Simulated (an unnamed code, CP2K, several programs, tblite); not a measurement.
Energy against volume for Be4SO3, ordered on the zincblende lattice (I-42m) with 8 atoms a cell, at fixed shape and fractional coordinates, computed by several methods (PBE and r2SCAN, where shown, with plane waves in the unnamed code); the cell shown is that of r2SCAN. With free coordinates or axes held, a curve is too stiff, and on another method's shape its minimum isn't the method's own volume. Space group I-42m (No. 121), tetragonal; a = 4.114 Å, c = 8.055 Å in the conventional setting, 8.52 Å³ an atom. O is surrounded by 4 Be at 1.72 Å; Be is surrounded by 3 O at 1.68–1.72 Å and 1 S at 1.98 Å; O is surrounded by 4 Be at 1.68 Å; S is surrounded by 4 Be at 1.98 Å. These are computed values for a spin-unpolarised cell that may be hypothetical; none is a measurement. Energies count from each curve's lowest point; fits are third-order Birch-Murnaghan.

```cif
data_structure
_symmetry_space_group_name_H-M 'I-42m'
_symmetry_Int_Tables_number 121
_cell_length_a 4.1140
_cell_length_b 4.1140
_cell_length_c 8.0548
_cell_angle_alpha 90.000
_cell_angle_beta 90.000
_cell_angle_gamma 90.000
_cell_volume 136.33
loop_
_atom_site_label
_atom_site_type_symbol
_atom_site_symmetry_multiplicity
_atom_site_Wyckoff_symbol
_atom_site_fract_x
_atom_site_fract_y
_atom_site_fract_z
_atom_site_occupancy
O1 O 4 d 0.50000 0.00000 0.25000 1
Be1 Be 8 i 0.28238 0.71762 0.13793 1
O2 O 2 b 0.50000 0.50000 0.00000 1
S1 S 2 a 0.00000 0.00000 0.00000 1
```

r2SCAN, on the shape of its own relaxed cell:
```
V (Å³/atom)  E (meV/atom)
      8.009         18.78
      8.265          4.50
      8.521          0.00
      8.776          3.97
      9.032         15.30
```
V₀ = 8.52 Å³ an atom and B₀ = 177 GPa.

**Question.** PBE, on the shape of its own relaxed cell, gives
```csv
V (Å³/atom),E (meV/atom)
8.146,17.78
8.406,4.22
8.666,0.00
8.926,3.84
9.186,14.69
```
What equilibrium volume and bulk modulus follow?

**Answer.** V₀ = 8.67 Å³ an atom and B₀ = 166 GPa.

light PBE (260 eV, its own mesh), on the shape of the cell shown:
```tsv
V (Å³/atom)	E (meV/atom)
7.839	45.99
8.180	12.12
8.521	0.00
8.861	14.03
9.202	29.53
9.543	58.24
```
The points scatter about a smooth fit, as a low cutoff and a light mesh can make them, so no fit is quoted.

**Question.** GFN2-xTB (tblite), on the shape of the cell shown, as a cluster of 64 atoms at the zone centre, gives
```csv
V (Å³/atom),E (meV/atom)
7.498,79.95
8.009,17.06
8.521,0.00
9.032,12.49
9.543,46.58
```
What equilibrium volume and bulk modulus follow?

**Answer.** V₀ = 8.53 Å³ an atom and B₀ = 158 GPa.

**Question.** PBE/DZVP (CP2K), on the shape of the cell shown, gives

| V (Å³/atom) | E (meV/atom) |
| --- | --- |
| 7.498 | 110.19 |
| 8.009 | 32.30 |
| 8.521 | 0.00 |
| 9.032 | 1.74 |
| 9.543 | 29.00 |

What equilibrium volume and bulk modulus follow?

**Answer.** V₀ = 8.74 Å³ an atom and B₀ = 160 GPa.

Wall times, where recorded: PBE single point in the unnamed code (11 runs, 8 atoms), 0.77 to 5.8 s each on 2 threads; r2SCAN single point in the unnamed code (5 runs, 8 atoms), 11 to 15 s each on 2 threads. They ran on Arm Neoverse V1. The hosts were shared, so the times are rough. The unnamed code was a development build.
